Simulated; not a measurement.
input.yaml

```yaml
crystal:
  lattice:
    - [4.7633324082, 0.0, 0.0]
    - [-2.3816662041, 4.1251668721, 0.0]
    - [0.0, 0.0, 2.6523724676]
  atoms:
    - { symbol: W, position: [0.0, 1.0, 0.0] }
    - { symbol: W, position: [0.3333333333, 0.6666666667, 0.5] }
    - { symbol: W, position: [0.6666666667, 0.3333333333, 0.5] }
hamiltonian:
  xc: revpbe
  pseudopotentials:
    kind: paw
    paw:
      W: "pseudopotentials/W.paw"
basis:
  ecutwfc: 420
  fft_grid_basis: typed
kpoints:
  mp_grid: { grid: [9, 9, 13], shift: [0, 0, 0] }
magnetization:
  spin_polarized: false
scf:
  occupations: { method: fermi_dirac, width: 0.1 }
  lower_state_search: "off"
output:
  stress: true
  write_density: true
  write_potential: true
  elf: true
  volumetric_format: npy
```

Terminal output

```
Engine: dft, aarch64-unknown-linux-gnu
Pseudopotentials: kind: paw
Pseudopotential: W, paw, valence charge 14, recommended cutoff 420 eV (normal) 
Functional definition: revPBE
  parameter kappa = 1.245
  parameter beta = 0.06672455060314922
  exchange = pbe_x(kappa = kappa, mu = beta*pi^2/3)
  correlation = pbe_c(beta = beta)
Crystal: 3 atoms, lattice volume = 52.118 Å³
Basis set: ecut = 420 eV, 1011 PW (Γ)
Bands: 26, of which v1, the nominal top of the filled ones, is band 21 counted from 1 (20 counted from 0)
Symmetry: 24 space group operations
Space group: P6/mmm (ITA 191), of the structure as read, at distance tolerance 3.7e-5 Å
k-points: 84 of 1053
Non-local potential: W, projectors of the file, l = 0: 3, l = 1: 2, l = 2: 2, l = 3: 1
PAW form: soft (Blöchl's): semilocal exchange-correlation on the pseudo side does not see the compensation charge
PAW frozen core: W, regenerated for the run's functional, and the local potential with it (the file was generated under x = pbe(κ = 0.804, μ = 0.2195149727645171), c = pbe(β = 0.06672455060314922))
PAW one-centre angular grid: W, 590 points (default); XC on 64 Gauss nodes
Initial density: superposition of atomic densities (neutral atoms: chi_scale 0, normalization atom), corrected by the library's trained network
Initial wavefunctions: pseudopotential atomic-orbital guess
Functional: x = revpbe(κ = 1.245, μ = 0.2195149727645171), c = pbe(β = 0.06672455060314922)
SCF iter   1: F=—  HF=-31180.029274 eV  |F-HF|=—  |Δ(HF+E_count)|=         —  Δρ=7.78e-3  dr2=2.75e-2  ethr=1.77e-3  ⟨swp⟩=4.9  Hψ=8513  notcnv=0
SCF iter   2: F=—  HF=-31180.027740 eV  |F-HF|=—  |Δ(HF+E_count)|=   1.53e-3  Δρ=4.88e-3  dr2=1.54e-2  ethr=6.55e-5  ⟨swp⟩=1.1  Hψ=2869  notcnv=0
SCF iter   3: F=—  HF=-31180.025941 eV  |F-HF|=—  |Δ(HF+E_count)|=   1.80e-3  Δρ=4.96e-4  dr2=1.08e-4  ethr=3.66e-5  ⟨swp⟩=2.1  Hψ=2649  notcnv=0
SCF iter   4: F=—  HF=-31180.025928 eV  |F-HF|=—  |Δ(HF+E_count)|=   1.31e-5  Δρ=1.57e-4  dr2=1.36e-5  ethr=2.58e-7  ⟨swp⟩=2.0  Hψ=3353  notcnv=0
SCF iter   5: F=—  HF=-31180.025927 eV  |F-HF|=—  |Δ(HF+E_count)|=   1.19e-6  Δρ=5.15e-5  dr2=1.65e-6  ethr=3.24e-8  ⟨swp⟩=2.4  Hψ=3301  notcnv=0
SCF iter   6: F=-31180.025927 eV  HF=-31180.025927 eV  |F-HF|=2.10e-8  |Δ(HF+E_count)|=   2.95e-7  Δρ=9.12e-6  dr2=4.23e-8  ethr=2.38e-10  ⟨swp⟩=7.0  Hψ=14138  notcnv=0
SCF 1 converged in 6 iterations: F = -31180.025927 eV  dr2 = 4.23e-8
SCF converged after 6 iterations
Free energy (F): -31180.025927 eV
Harris-Foulkes:  -31180.025927 eV  (|F-HF|=2.10e-8)
Internal energy: -31179.905261 eV  (E = F + TS)
E sigma→0 (E₀):  -31179.965594 eV
Entropy (-TS):   -0.120666 eV (-40.222 meV/atom)
Fermi energy:    20.232760 eV
--- Per-component energies (eV) ---
  E_band       = -330.810120
  E_kinetic    = 1341.470343
  E_local      = -2011.625421  (includes V_loc(G=0)·N_el)
  E_nonlocal   = 1.004731
  E_hartree    = 711.051626
  E_xc         = -797.689071
  E_vxc        = -711.025638  (∫ρ·V_xc dr)
  E_paw        = -25713.687095  (= ΣΔE_a)
  E_vpaw       = -372.738228  (= ΣTr[D̂ρ^β])
  E_aug_tail   = -0.000189  (compensation charges beyond the density's cutoff)
  E_ewald      = -4710.392676
  E_core_change = -0.037509  (= ΣΔE_core)
  E_smearing   = -0.120666  (= −TS)
  E_closure    = 0.000000  (closes the sum)
  Σ components = -31180.025927   (vs F -31180.025927, Δ=0.00e0)
--- Stress (GPa, compression-positive) ---
       -8.847181       0.000000       0.000000
        0.000000      -8.847181       0.000000
        0.000000       0.000000     -11.138078
  P = ⅓ Tr σ = -9.6108 GPa (-96.108 kbar)
--- Band table (eV; the first three rows and the last of 84) ---
  k-point 0: bands = ["-53.8295", "-53.6195", "-53.5390", "-18.1294", "-18.1294", "-18.1239", "-18.1239", "-17.4668", "-17.4598", "-17.4598", "-17.2691", "-17.1933", "11.3372", "15.4158", "16.9688", "17.8400", "17.8400", "17.8843", "17.8843", "18.1106", "19.9804", "19.9804", "22.2617", "22.2617", "22.3354", "22.3354"]
  k-point 1: bands = ["-53.8244", "-53.6147", "-53.5341", "-18.1177", "-18.1177", "-18.1156", "-18.1156", "-17.5356", "-17.4575", "-17.4575", "-17.3432", "-17.2618", "11.5348", "15.7012", "17.3263", "17.7285", "17.7285", "17.8067", "17.8067", "18.3681", "19.9856", "19.9856", "22.0432", "22.0432", "22.2835", "22.2835"]
  k-point 2: bands = ["-53.8100", "-53.6015", "-53.5206", "-18.0924", "-18.0924", "-18.0848", "-18.0848", "-17.7228", "-17.5450", "-17.4516", "-17.4516", "-17.4485", "12.0922", "16.4838", "17.3898", "17.3898", "17.5747", "17.5747", "18.3706", "19.1451", "20.0150", "20.0150", "21.4832", "21.4832", "22.2442", "22.2442"]
  k-point 83: bands = ["-53.7399", "-53.4957", "-53.4957", "-18.6282", "-18.4189", "-18.4189", "-17.9796", "-17.8761", "-17.8761", "-17.7071", "-17.7071", "-17.3652", "14.9168", "16.3471", "16.3471", "17.2357", "17.2357", "17.8058", "19.0570", "19.0570", "20.1641", "20.1641", "20.6385", "22.9500", "23.4750", "24.5733"]
```

Cost: the revPBE equation of state behind this (3 atoms in its input) took 4 s (wall time) on 2 threads of Arm Neoverse V1. The host was shared, and the program was a development build.
